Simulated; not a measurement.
# GaAs (P-6m2): further runs, part 2 of 2

### 6 Band structure, PBEsol

Input file input.yaml:

```yaml
crystal:
  lattice:
    - [3.60640121, 0.0, 0.0]
    - [-1.8032006, 3.12323506, 0.0]
    - [0.0, 0.0, 3.57319416]
  atoms:
    - { symbol: Ga, position: [0.33333333, 0.66666667, 0.5] }
    - { symbol: As, position: [0.0, 0.0, 0.0] }
hamiltonian:
  xc: pbesol
  pseudopotentials: { kind: paw }
kpoints:
  mp_grid: { grid: [9, 9, 8] }
  band_path:
    path:
      - [[0.0, 0.0, 0.0], [0.5, 0.0, 0.0], [0.3333333333, 0.3333333333, 0.0], [0.0, 0.0, 0.0], [0.0, 0.0, 0.5], [0.5, 0.0, 0.5], [0.3333333333, 0.3333333333, 0.5], [0.0, 0.0, 0.5]]
      - [[0.5, 0.0, 0.5], [0.5, 0.0, 0.0]]
      - [[0.3333333333, 0.3333333333, 0.0], [0.3333333333, 0.3333333333, 0.5]]
    npoints: 14
scf:
  occupations: { method: fermi_dirac, width: 0.05 }
  n_extra_bands: 6
output:
  forces: true
  stress: true
  eigenvalues: true
  fatbands: false
```

Potentials or basis: built-in PAW.

Command:

```sh
$ dft run input.yaml --threads 2 --pin off --max-ram 5632MiB --backend cpu --events-out ev --progress --plain --runs-dir out
```

Output:

```text
Warning: RAYON_NUM_THREADS=2 ignored (pool sized by the plan → 2); use --threads N
scf.n_extra_bands = 6 over 14 filled bands (N_el = 28.0): the run solves 20 bands
Engine: dft, aarch64-unknown-linux-gnu
Pseudopotentials: kind: paw
Pseudopotential: Ga, paw, valence charge 13, recommended cutoff 420 eV (normal), Ga.paw
Pseudopotential: As, paw, valence charge 15, recommended cutoff 420 eV (normal), As.paw
Functional definition: PBEsol
  exchange = pbesol_x
  correlation = pbesol_c
Crystal: 2 atoms, lattice volume = 40.247 Å³
Basis set: ecut = 420 eV, 767 PW (Γ), exchange–correlation on 50×50×48 points (8 copies of the dense FFT grid, shifted against one another)
Bands: 20, of which v1, the nominal top of the filled ones, is band 14 counted from 1 (13 counted from 0)
Symmetry: 12 space group operations
Space group: P-6m2 (ITA 187), of the structure as read, at distance tolerance 3.4e-5 Å
k-points: 60 of 648 (time reversal used)
Non-local potential: Ga, projectors of the file, l = 0: 2, l = 1: 2, l = 2: 3, l = 3: 1
Non-local potential: As, projectors of the file, l = 0: 2, l = 1: 2, l = 2: 3, l = 3: 1
PAW form: soft (Blöchl's): semilocal exchange-correlation on the pseudo side does not see the compensation charge
PAW frozen core: Ga, regenerated for the run's functional, and the local potential with it (the file was generated under x = pbe(κ = 0.804, μ = 0.2195149727645171), c = pbe(β = 0.06672455060314922))
PAW frozen core: As, regenerated for the run's functional, and the local potential with it (the file was generated under x = pbe(κ = 0.804, μ = 0.2195149727645171), c = pbe(β = 0.06672455060314922))
PAW one-centre angular grid: Ga, 590 points (default); XC on 64 Gauss nodes
PAW one-centre angular grid: As, 590 points (default); XC on 64 Gauss nodes
Initial density: superposition of atomic densities (neutral atoms: chi_scale 0, normalization atom), corrected by the library's trained network
[... 18 lines left out ...]
Fermi energy:    9.715084 eV
--- Per-component energies (eV) ---
  E_band       = -271.916447
  E_kinetic    = 216.963029
  E_local      = -3454.108846  (includes V_loc(G=0)·N_el)
  E_nonlocal   = -243.945029
  E_hartree    = 1761.252292
  E_xc         = -146.912355
  E_vxc        = -136.793294  (∫ρ·V_xc dr)
  E_paw        = -3740.285125  (= ΣΔE_a)
  E_vpaw       = -176.539686  (= ΣTr[D̂ρ^β])
  E_aug_tail   = -0.000103  (compensation charges beyond the density's cutoff)
  E_ewald      = -2950.840621
  E_core_change = 1.829407  (= ΣΔE_core)
  E_smearing   = -0.007620  (= −TS)
  E_closure    = -0.000000  (closes the sum)
  Σ components = -8556.054972   (vs F -8556.054972, Δ=0.00e0)
--- Forces (eV/Å), atoms counted from 1 ---
  atom   1  Ga    -0.00000000     0.00000000     0.00000000
  atom   2  As     0.00000000    -0.00000000     0.00000000
  max |Σ_I F_I| component: 6.48e-17 eV/Å
--- Stress (GPa, compression-positive) ---
       -2.607628       0.000000       0.000000
       -0.000000      -2.607628       0.000000
        0.000000       0.000000      -6.719209
  P = ⅓ Tr σ = -3.9782 GPa (-39.782 kbar)
--- Band table (eV; the first three rows and the last of 60) ---
  k-point 0: bands = ["-25.8578", "-25.8544", "-25.8544", "-25.8507", "-25.8507", "-4.9812", "-4.9723", "-4.9723", "-4.9202", "-4.9202", "-3.3389", "8.1228", "8.2458", "10.2109", "10.2109", "14.9208", "14.9208", "14.9233", "18.6168", "20.1677"]
  k-point 1: bands = ["-25.8570", "-25.8546", "-25.8546", "-25.8507", "-25.8507", "-4.9711", "-4.9711", "-4.9705", "-4.9240", "-4.9240", "-3.1849", "5.9240", "10.2763", "10.3440", "10.3440", "15.0281", "15.0281", "15.5539", "18.7693", "19.5023"]
  k-point 2: bands = ["-25.8552", "-25.8551", "-25.8551", "-25.8506", "-25.8506", "-4.9682", "-4.9682", "-4.9468", "-4.9333", "-4.9333", "-2.7387", "3.8432", "10.7063", "10.7063", "11.8575", "15.2767", "15.2767", "16.8622", "18.6313", "19.3512"]
  k-point 59: bands = ["-25.8574", "-25.8571", "-25.8499", "-25.8483", "-25.8479", "-5.0546", "-4.9869", "-4.9573", "-4.9358", "-4.8761", "0.4158", "5.5156", "5.6565", "5.8520", "7.5221", "9.4027", "18.4992", "20.0104", "20.8294", "23.2751"]
```

bands.tsv:

```text
# k_distance	band_0	band_1	band_2	band_3	band_4	band_5	band_6	band_7	band_8	band_9	band_10	band_11	band_12	band_13	band_14	band_15	band_16	band_17	band_18	band_19
[... 147 lines left out ...]
8.008250	-35.572354	-35.572099	-35.565289	-35.563357	-35.562940	-14.766421	-14.699677	-14.672660	-14.650994	-14.594657	-9.383958	-4.745836	-4.008159	-3.056465	-2.476552	0.082416	8.703255	10.080477	10.931349	13.846202
8.071051	-35.572416	-35.572151	-35.565093	-35.563351	-35.562935	-14.768891	-14.701424	-14.672490	-14.650888	-14.592046	-9.321178	-4.376822	-4.150908	-3.515034	-2.274453	-0.203070	8.763682	10.240303	11.064426	13.635916
8.133852	-35.572438	-35.572169	-35.565023	-35.563350	-35.562935	-14.769728	-14.702017	-14.672434	-14.650855	-14.591155	-9.299302	-4.199468	-4.058629	-3.863112	-2.192988	-0.312342	8.784160	10.295267	11.114266	13.560023
```

Run time: 4 s. Hardware: 2 threads of Arm Neoverse V2, shared host; peak memory 0.35 GiB.

What came out:

```yaml
Free_energy: -8556.0550 eV
Pressure: -4.0 GPa
Band_gap_on_the_k_mesh: none (metal or under the smearing width)
```

Levels at the corners of the path, in eV from the Fermi level:
| point | band 12 | band 13 | band 14 | band 15 | band 16 | band 17 |
| --- | --- | --- | --- | --- | --- | --- |
| Γ | -1.59 | -1.47 | 0.50 | 0.50 | 5.21 | 5.21 |
| M | -7.15 | -1.51 | 0.56 | 0.61 | 4.55 | 4.61 |
| K | -6.88 | -4.48 | 1.00 | 4.12 | 4.35 | 4.43 |
| Γ | -1.59 | -1.47 | 0.50 | 0.50 | 5.21 | 5.21 |
| A | -8.27 | 1.67 | 1.67 | 4.47 | 4.97 | 5.64 |
| L | -5.33 | -4.47 | -3.49 | 0.39 | 3.30 | 4.30 |
| H | -4.20 | -4.06 | -3.86 | -2.19 | -0.31 | 8.78 |
| A | -8.27 | 1.67 | 1.67 | 4.47 | 4.97 | 5.64 |
| L | -5.33 | -4.47 | -3.49 | 0.39 | 3.30 | 4.30 |
| M | -7.15 | -1.51 | 0.56 | 0.61 | 4.55 | 4.61 |
| K | -6.88 | -4.48 | 1.00 | 4.12 | 4.35 | 4.43 |
| H | -4.20 | -4.06 | -3.86 | -2.19 | -0.31 | 8.78 |

Caveat: the PAW data sets come from PBE, with cores solved anew for the run's functional, which leaves a small shift of forces and pressure.

### 7 Summary

| level | spin | k mesh | gap on the mesh (eV) | pressure (GPa) |
| --- | --- | --- | --- | --- |
| PBE | off | 9 × 9 × 8 | none | -0.5 |
| PBE | SOC, no magnetisation | 7 × 7 × 6 | none | -0.7 |
| LDA | off | 9 × 9 × 8 | none | -5.7 |
| LDA | SOC, no magnetisation | 7 × 7 × 6 | none | -5.9 |
| PBEsol | off | 9 × 9 × 8 | none | -4.0 |

Alike in all rows: task band structure; potentials or basis built-in PAW; cell as given; cutoff (eV) 420; smearing fermi-dirac 0.05 eV.

Every run on the cell as given and a fine mesh finds a metal. The pressure there spans -5.9 GPa (LDA) to -0.5 GPa (PBE); a positive pressure means that this level wants a larger cell, a negative one a smaller.

Caveats: the PAW data sets come from PBE, with cores solved anew for the run's functional, which leaves a small shift of forces and pressure (some runs).

Absolute energies hang on the potentials; compare differences alone.
